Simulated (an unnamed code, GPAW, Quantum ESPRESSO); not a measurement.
## Simulated XPS, UPS and emission spectra of AlN

Wanted: projected DOS of AlN, weighted into photoemission and X-ray emission spectra, at several levels of theory.

Calculated with the unnamed code, Quantum ESPRESSO 7.5 and GPAW 26.7.0; DFT, PBE, plane-wave PAW, default files, scalar-relativistic, in the first sound run; inputs show where later runs differ.

The database entry behind the starting cell differs from later determinations by our own check (inner coordinate u about 0.002 short), so it need not match the best structure at ambient conditions.

### Step 1. Set-up

Symmetry: P6_3mc, No. 186, hexagonal system. Conventional cell: a = 3.113 Å, b = 3.113 Å, c = 4.981 Å, α = 90.00°, β = 90.00°, γ = 120.00°. Al has 4 N at 1.89 Å nearest. N has 4 Al at 1.89 Å nearest. Farther neighbours and most contacts between anions are not listed.

### Step 2. Self-consistent run, DOS and bands

First the ground state, then the DOS by atom and shell, which the cross sections turn into spectra. The DOS is taken on a denser mesh than the density.

File input.yaml:

```yaml
crystal:
  lattice:
    - [3.113, 0.0, 0.0]
    - [-1.5565, 2.695937082, 0.0]
    - [0.0, 0.0, 4.981]
  atoms:
    - { symbol: Al, position: [0.6666666667, 0.3333333333, 0.5] }
    - { symbol: Al, position: [0.3333333333, 0.6666666667, 0.0] }
    - { symbol: "N", position: [0.6666666667, 0.3333333333, 0.88] }
    - { symbol: "N", position: [0.3333333333, 0.6666666667, 0.38] }
kpoints:
  mp_grid: { grid: [12, 12, 6] }
  band_path:
    path:
      - [[0.0, 0.0, 0.0], [0.5, 0.0, 0.0], [0.333333, 0.333333, 0.0], [0.0, 0.0, 0.0], [0.0, 0.0, 0.5], [0.5, 0.0, 0.5], [0.333333, 0.333333, 0.5], [0.0, 0.0, 0.5]]
      - [[0.5, 0.0, 0.5], [0.5, 0.0, 0.0]]
      - [[0.333333, 0.333333, 0.5], [0.333333, 0.333333, 0.0]]
    npoints: 10
scf:
  occupations: { method: fermi_dirac, width: 0.02 }
  n_extra_bands: 12
hamiltonian:
  xc: pbe
  pseudopotentials: { kind: paw }
output:
  forces: true
  stress: true
  dos:
    projected: true
    de: 0.05
    e_range: [-36, 12]
    nscf_kmesh: { grid: [18, 18, 10] }
  fatbands: true
```

On the command line:

```sh
dft run input.yaml --threads 2 --pin off --max-ram 6144MiB --backend cpu --events-out ev --progress --plain --runs-dir out
```

Numbers of over 12 decimals in the logs are rounded to 6 here.

The log of the run:

```text
scf.n_extra_bands = 12 over 8 filled bands (N_el = 16.0): the run solves 20 bands
Engine: dft, aarch64-unknown-linux-gnu
Pseudopotentials: kind: paw
Pseudopotential: Al, paw, valence charge 3, recommended cutoff 420 eV (normal), Al.paw
Pseudopotential: N, paw, valence charge 5, recommended cutoff 420 eV (normal), N.paw
Functional definition: PBE
  parameter kappa = 0.804
  parameter beta = 0.066725
  exchange = pbe_x(kappa = kappa, mu = beta*pi^2/3)
  correlation = pbe_c(beta = beta)
Crystal: 4 atoms, lattice volume = 41.803 Å³
Basis set: ecut = 420 eV, 809 PW (Γ), exchange–correlation on 48×48×72 points (8 copies of the dense FFT grid, shifted against one another)
Bands: 20, of which v1, the nominal top of the filled ones, is band 8 counted from 1 (7 counted from 0)
Symmetry: 12 space group operations
Space group: P63mc (ITA 186), of the structure as read, at distance tolerance 3.5e-5 Å
k-points: 76 of 864 (time reversal used)
Non-local potential: Al, projectors of the file, l = 0: 2, l = 1: 2, l = 2: 1
Non-local potential: N, projectors of the file, l = 0: 2, l = 1: 2, l = 2: 1
PAW form: soft (Blöchl's): semilocal exchange-correlation on the pseudo side does not see the compensation charge
PAW one-centre angular grid: Al, 110 points (default); XC on 64 Gauss nodes
PAW one-centre angular grid: N, 110 points (default); XC on 64 Gauss nodes
Initial density: superposition of atomic densities (neutral atoms: chi_scale 0, normalization atom), corrected by the library's trained network
Initial wavefunctions: pseudopotential atomic-orbital guess
Functional: x = pbe(κ = 0.804, μ = 0.219515), c = pbe(β = 0.066725)
SCF iter   1: F=—  HF=-1848.497642 eV  |F-HF|=—  |Δ(HF+E_count)|=         —  Δρ=8.48e-4  dr2=1.56e-4  ethr=1.77e-3  ⟨swp⟩=6.0  Hψ=8285  notcnv=0  defer=7
preconditioner: auto → none  [insulator: Δε(μ)=4.209 eV  Ē_g=17.777 eV  σ=0.020 eV  W_gap=1.00  n_scr=2 (ndim 8)  ℏωp=23.0 eV  f_vac=0.000  D(μ)=0.00/eV (n_scr^D=0)  ε∞_Penn≈2.7]
SCF iter   2: F=—  HF=-1848.497888 eV  |F-HF|=—  |Δ(HF+E_count)|=   2.46e-4  Δρ=4.07e-4  dr2=2.61e-5  ethr=9.78e-7  ⟨swp⟩=2.1  Hψ=2777  notcnv=0  defer=181
SCF iter   3: F=—  HF=-1848.497747 eV  |F-HF|=—  |Δ(HF+E_count)|=   1.41e-4  Δρ=4.83e-5  dr2=4.54e-7  ethr=1.63e-7  ⟨swp⟩=2.1  Hψ=1625  notcnv=0  defer=181
iter 4 did not close the SCF: its close was put off for the readings that it lacked (scf_convergence_deferred on its scf_iter line)
SCF iter   4: F=-1848.497748 eV  HF=-1848.497748 eV  |F-HF|=5.76e-9  |Δ(HF+E_count)|=   9.99e-7  Δρ=7.14e-6  dr2=1.02e-8  ethr=2.84e-9  ⟨swp⟩=2.2  Hψ=1726  notcnv=0  defer=181
iter 5 did not close the SCF: its close was put off for the readings that it lacked (scf_convergence_deferred on its scf_iter line)
SCF iter   5: F=-1848.497748 eV  HF=-1848.497748 eV  |F-HF|=1.21e-10  |Δ(HF+E_count)|=   7.25e-9  Δρ=8.20e-7  dr2=2.09e-10  ethr=6.40e-11  ⟨swp⟩=2.7  Hψ=1816  notcnv=0  defer=181
SCF iter   6: F=-1848.497748 eV  HF=-1848.497748 eV  |F-HF|=2.96e-12  |Δ(HF+E_count)|=  6.55e-11  Δρ=1.19e-7  dr2=2.80e-12  ethr=1.31e-12  ⟨swp⟩=4.7  Hψ=6367  notcnv=0
SCF 1 converged in 6 iterations: F = -1848.497748 eV  dr2 = 2.80e-12
  greatest PAW one-centre occupation: 0.788 electrons in one spin orbital (limit 2), on the N atom at site 3 (counted from 0), in its partial waves of l = 0
NSCF: frozen V_eff on 93 k-points
NSCF: frozen V_eff on 222 k-points
SCF converged after 6 iterations
Free energy (F): -1848.497748 eV
Harris-Foulkes:  -1848.497748 eV  (|F-HF|=2.96e-12)
Internal energy: -1848.497748 eV  (E = F + TS)
E sigma→0 (E₀):  -1848.497748 eV
Fermi energy:    9.232554 eV
--- Per-component energies (eV) ---
  E_band       = 30.374896
  E_kinetic    = 318.954258
  E_local      = -448.269658  (includes V_loc(G=0)·N_el)
  E_nonlocal   = 110.843363
  E_hartree    = 155.685171
  E_xc         = -203.726253
  E_vxc        = -215.995679  (∫ρ·V_xc dr)
  E_paw        = -1190.321552  (= ΣΔE_a)
  E_vpaw       = -46.527945  (= ΣTr[D̂ρ^β])
  E_aug_tail   = 0.000194  (compensation charges beyond the density's cutoff)
  E_ewald      = -591.663270
  E_smearing   = -0.000000  (= −TS)
  E_closure    = -0.000000  (closes the sum)
  Σ components = -1848.497748   (vs F -1848.497748, Δ=0.00e0)
--- Forces (eV/Å), atoms counted from 1 ---
  atom   1  Al    -0.00000000     0.00000000    -0.12923858
  atom   2  Al     0.00000000    -0.00000000    -0.12923858
  atom   3  N     -0.00000000    -0.00000000     0.12921657
  atom   4  N     -0.00000000     0.00000000     0.12921657
  max |Σ_I F_I| component: 4.40e-5 eV/Å
--- Stress (GPa, compression-positive) ---
        3.192054       0.000000      -0.000000
        0.000000       3.192054       0.000000
       -0.000000       0.000000       4.777584
  P = ⅓ Tr σ = 3.7206 GPa (37.206 kbar)
--- Band table (eV; the first three rows and the last of 76) ---
  k-point 0: bands = [... 4 lower, 6.2905, 6.9399, 6.9399, 7.1195, 11.3323, 13.7884, 17.7301, 18.2932, ... 8 higher]
  k-point 1: bands = [... 4 lower, 6.3319, 6.5210, 6.8938, 6.8938, 11.8238, 13.8548, 17.5576, 18.2601, ... 8 higher]
  k-point 2: bands = [... 4 lower, 6.4457, 6.4457, 6.7702, 6.7702, 12.7746, 13.9124, 17.2871, 18.3045, ... 8 higher]
  k-point 75: bands = [... 4 lower, 3.3008, 3.3008, 6.3417, 6.3417, 14.5522, 14.5522, 14.9884, 14.9884, ... 8 higher]
```

Wall time 12 s (2 threads of Arm Neoverse V1, shared host); peak memory 0.35 GiB; 23 s of CPU time.

This step gave:

| Property | Result |
| --- | --- |
| free energy | -1848.4977 eV |
| Fermi energy | 9.233 eV |
| symmetry operations | 12 |
| pressure | 3.721 GPa |
| gap on the k-mesh | 4.213 eV |
| zero of energy | valence-band maximum |
| share of occupied states in no projected shell | 0.0072 of the occupied states in the window |
| gap on the path | 4.213 eV |
| least direct gap on the path | 4.213 eV |
| valence top on path | 0 eV |

The electronic bands at the labelled points (eV, zero at the valence-band maximum; v1 is the highest filled band, c1 the lowest empty one):

```
    point     v4     v3     v2     v1    c1    c2
        Γ  -0.83  -0.18  -0.18   0.00  4.21  6.67
  halfway  -2.43  -1.53  -0.43  -0.38  6.21  7.62
        M  -3.32  -2.05  -1.76  -0.66  5.82  5.84
  halfway  -3.07  -2.97  -1.85  -1.49  5.53  7.16
        K  -3.75  -2.41  -2.37  -2.37  5.07  8.37
  halfway  -3.34  -1.66  -0.86  -0.59  6.85  7.47
        Γ  -0.83  -0.18  -0.18   0.00  4.21  6.67
  halfway  -0.74  -0.74  -0.28  -0.28  5.17  6.79
        A  -0.51  -0.51  -0.51  -0.51  6.47  6.47
  halfway  -1.57  -1.57  -1.01  -1.01  6.55  6.55
        L  -1.43  -1.43  -1.35  -1.35  5.33  5.33
  halfway  -2.71  -2.71  -0.91  -0.91  6.18  6.18
        H  -3.82  -3.82  -0.78  -0.78  7.43  7.43
  halfway  -1.80  -1.80  -1.19  -1.19  6.74  6.74
        A  -0.51  -0.51  -0.51  -0.51  6.47  6.47
jump to L  -1.43  -1.43  -1.35  -1.35  5.33  5.33
  halfway  -2.55  -1.88  -1.18  -0.90  5.09  5.92
        M  -3.32  -2.05  -1.76  -0.66  5.82  5.84
jump to H  -3.82  -3.82  -0.78  -0.78  7.43  7.43
  halfway  -4.41  -2.90  -1.46  -1.46  5.91  8.22
        K  -3.75  -2.41  -2.37  -2.37  5.07  8.37
```

Of the projections kept (Al s, Al p, N s, N p, not projected), the largest for each band there; the rest of the weight can lie on other orbitals:

```
point        v4        v3        v2        v1         c1         c2
    Γ  N p 0.90  N p 0.97  N p 0.97  N p 0.97  Al s 0.49  Al s 0.37
    M  N p 0.73  N p 0.79  N p 0.76  N p 0.92  Al p 0.57  Al p 0.48
    K  N p 0.68  N p 0.84  N p 0.77  N p 0.77  Al p 0.64  Al p 0.49
    Γ  N p 0.90  N p 0.97  N p 0.97  N p 0.97  Al s 0.49  Al s 0.37
    A  N p 0.94  N p 0.94  N p 0.94  N p 0.94   N s 0.35   N s 0.35
    L  N p 0.83  N p 0.83  N p 0.86  N p 0.86  Al p 0.60  Al p 0.60
```

The electronic bands as a text plot (rows in eV):

```
    8.1 |   +       ++++  ++                                 ++++
    7.5 | ++       +    ++  +                  +
    6.9 |+   +    +      +   ++++++ ++        + ++++++++     +
    6.3 |    +++        + +       ++  ++     +          +     +
    5.7 |   +   ++++   +   +     +      ++ ++            ++++  +
    5.1 | ++        +++     +   +         +              ++     +
    4.5 |+                   +++
    3.9 |
    3.3 |
    2.7 |
    2.1 |
    1.5 |
    0.9 |
    0.3 |
   -0.3 |******           **********                   **
   -0.9 |*** *****       * ******* *****   ******** **** *****
   -1.5 | **** *****   **** *        ******        ***   * ** **
   -2.1 |  ** ********** * *     *         *       *      ***   *
   -2.7 |   **    ***** * *       *         *     *       *    **
   -3.3 |     * ****  **           ***       *   *   ****  ****
   -3.9 |    * ***********        *   *       ***   *       **  *
   -4.5 |    **        ***       *     *           *       * ****
   -5.1 |      ** *****   *             **   ******      **
   -5.7 |****    *         ******         ***            ****
         Γ      M    K        Γ   A       L    H       A|L M|H  K
```

The DOS has structure finer than the step of the table below, so its rows give means over 1 eV, whole bins alone (the curve runs from -16.6 to 14.1 eV). Peaks (eV: height): total -12.5: 4.81, -0.8: 5.10, 11.8: 4.04, 12.4: 4.89; N 2p -4.8: 2.17, -0.8: 4.56, 12.4: 0.704; Al 3p -12.5: 1.21, 6.1: 1.16, 11.8: 1.33, 12.4: 1.73; N 2s -12.5: 3.53; Al 3s -4.9: 0.468, 9.8: 0.679, 11.8: 1.25, 12.4: 1.13.

DOS against E, zero at the valence-band maximum; means over each step; values in states/eV/cell:

```
E (eV)    total     N 2p   Al 3p     N 2s    Al 3s
   -16        0        0       0        0        0
   -15    0.211  0.00154  0.0443    0.100   0.0639
   -14    0.876  0.00979   0.263    0.463    0.138
   -13     2.62   0.0143   0.693     1.75    0.154
   -12    0.295   3.7e-4  0.0738    0.217  0.00229
   -11        0        0       0        0        0
   -10        0        0       0        0        0
    -9        0        0       0        0        0
    -8        0        0       0        0        0
    -7        0        0       0        0        0
    -6    0.146   0.0890  0.0305  0.00173   0.0240
    -5     2.18     1.38   0.390   0.0718    0.324
    -4     1.38    0.921   0.199   0.0898    0.164
    -3     1.66     1.20   0.273   0.0536    0.117
    -2     2.46     1.95   0.362   0.0333   0.0836
    -1     3.66     3.21   0.344   0.0168   0.0428
     0    0.521    0.492  0.0170   5.2e-4  0.00118
     1        0        0       0        0        0
     2        0        0       0        0        0
     3        0        0       0        0        0
     4  0.00363   1.4e-4  1.8e-4  0.00168  0.00153
     5    0.311   0.0250   0.152   0.0637   0.0302
     6     1.87    0.229   0.981    0.307    0.103
     7     1.39    0.224   0.686    0.209   0.0824
     8    0.773    0.131   0.300   0.0910    0.130
     9     1.92    0.264   0.772    0.138    0.347
    10     1.70    0.287   0.599   0.0460    0.371
    11     1.84    0.219   0.622   0.0421    0.546
    12     3.15    0.430    1.15   0.0500    0.843
    13     1.66    0.149   0.675   0.0113    0.153
```

This run's widths, added to any smearing of the DOS itself: Gaussian 0.3 eV, Lorentzian 0.1 eV. The intensity by binding energy, zero at the valence-band maximum; values in % of the maximum within 13 eV:

```
binding energy (eV)  21.2 eV  100 eV  1486.7 eV  8047.8 eV  9251.7 eV
                 -1    0.681   0.703     0.0893     0.0657     0.0658
                  0     8.27    8.17      0.629      0.241      0.232
                  1     96.6    97.0       8.79       4.35       4.27
                  2     53.9    56.4       7.92       6.34       6.38
                  3     32.1    35.6       8.07       8.33       8.46
                  4     29.0    34.8       11.8       13.8       14.1
                  5     42.1    49.0       16.6       21.1       21.6
                  6     1.73    2.02      0.679      0.854      0.875
                  7    0.338   0.432      0.164      0.186      0.189
                  8    0.180   0.272      0.133      0.144      0.145
                  9    0.116   0.240      0.158      0.166      0.167
                 10   0.0823   0.293      0.250      0.258      0.258
                 11   0.0619   0.554      0.562      0.573      0.574
                 12        -    3.47       3.82       3.83       3.83
                 13        -    72.5       81.9       83.8       84.0
                 14        -    21.5       25.2       27.4       27.6
                 15        -    5.15       6.80       8.12       8.23
                 16        -   0.311      0.344      0.371      0.373
```

Maxima picked by a test of local sharpness, so broad peaks and shoulders can be missing; peaks within 0.45 eV of a curve's cut are left out. Valence peaks, by row:

```
photon energy (eV)  binding energy (eV)  height (% of the maximum within 13 eV)  main shell  its share (%)
              21.2                4.831                                   47.55        N 2p          98.26
              21.2                4.131                                   30.39        N 2p          98.58
              21.2               0.8812                                     100        N 2p          99.78
               100                12.63                                   89.93        N 2s          93.47
               100                4.831                                   55.65        N 2p          81.38
               100                4.131                                   36.49        N 2p          79.58
               100                3.181                                   36.19        N 2p          85.55
               100               0.8812                                     100        N 2p          96.71
              1487                12.63                                     100        N 2s          95.67
              1487                4.831                                   18.89       Al 3s           55.9
              1487                3.281                                   8.909       Al 3s          40.06
              1487               0.9812                                   8.813        N 2p          65.19
              8048                12.68                                     100        N 2s           94.6
              8048                4.831                                   23.61       Al 3s          77.99
              8048                3.331                                    9.58       Al 3s           64.9
              9252                12.68                                     100        N 2s          94.49
              9252                4.831                                   24.16       Al 3s          78.93
              9252                3.331                                   9.738       Al 3s          66.13
```

The intensity has structure finer than the step of the table below, so its rows give means over 1 eV, whole bins alone (the curve runs from -16.6 to 1.39 eV). Peaks (eV: height): Al K-beta -12.8: 99.8, -4.8: 62.5, -1.7: 60.0; Al K-beta, E along x -12.7: 98.7, -4.9: 63.1, -1.8: 66.0; Al K-beta, E along y -12.7: 98.7, -4.9: 63.1, -1.8: 66.0; Al K-beta, E along z -12.8: 102, -4.8: 62.4, -1.0: 60.1; Al L2,3 -13.1: 45.3, -4.8: 98.3.

Shapes are the site's partial DOS without matrix elements, which overweights lines from ligand s bands. Table of intensity by emission energy less the core level's binding energy, zero at the valence-band maximum; means over each step; 7 of 9 lines; values in % of the unpolarised maximum:

```
emission energy less the core level's binding energy (eV)  Al K-beta  Al K-beta, E along x  Al K-beta, E along y  Al K-beta, E along z  Al L2,3     N K  N K, E along x
                                                      -16       2.23                  2.22                  2.22                  2.24   0.0176  0.0286          0.0286
                                                      -15       11.8                  11.7                  11.7                  11.9     14.4  0.0790          0.0773
                                                      -14       44.1                  44.0                  44.0                  44.4     30.9   0.293           0.287
                                                      -13       88.6                  88.4                  88.4                  88.9     34.1   0.400           0.384
                                                      -12       26.0                  26.5                  26.5                  25.0    0.864  0.0803          0.0798
                                                      -11       3.63                  3.65                  3.65                  3.58   0.0114  0.0723          0.0721
                                                      -10       1.79                  1.80                  1.80                  1.78  0.00755  0.0938          0.0937
                                                       -9       1.39                  1.39                  1.39                  1.38  0.00752   0.132           0.131
                                                       -8       1.52                  1.52                  1.52                  1.53   0.0103   0.205           0.204
                                                       -7       2.50                  2.46                  2.46                  2.57   0.0206   0.395           0.389
                                                       -6       12.0                  11.4                  11.4                  13.2     5.92    3.89            3.51
                                                       -5       52.3                  52.7                  52.7                  51.7     71.8    34.7            33.9
                                                       -4       38.8                  37.5                  37.5                  41.3     37.3    26.0            27.0
                                                       -3       44.4                  44.2                  44.2                  44.9     26.0    32.2            31.8
                                                       -2       56.1                  61.8                  61.8                  44.8     18.8    52.1            57.0
                                                       -1       50.0                  49.0                  49.0                  52.1     9.61    81.0            77.9
                                                        0       9.73                  9.25                  9.25                  10.7    0.311    16.0            14.8
```

(Part 1 of 8 ends here.)

[Logs are printed without paths, hosts, clocks, repeated set-up lines and the standing remarks that a program may print on its own settings, such as how far it seeks lower states.]

[Hosts, paths, dates, database ids (printed as entryN), source tags and the programs' standing remarks are cut or masked in the printed files.]

[Maps of the electrostatic potential energy from the unnamed code leave out the sawtooth potential of an applied field or a dipole correction, so their vacuum need not be flat; work functions include it.]

[Peak lists hold at most the 14 tallest peaks of each spectrum; further lines can be left out.]
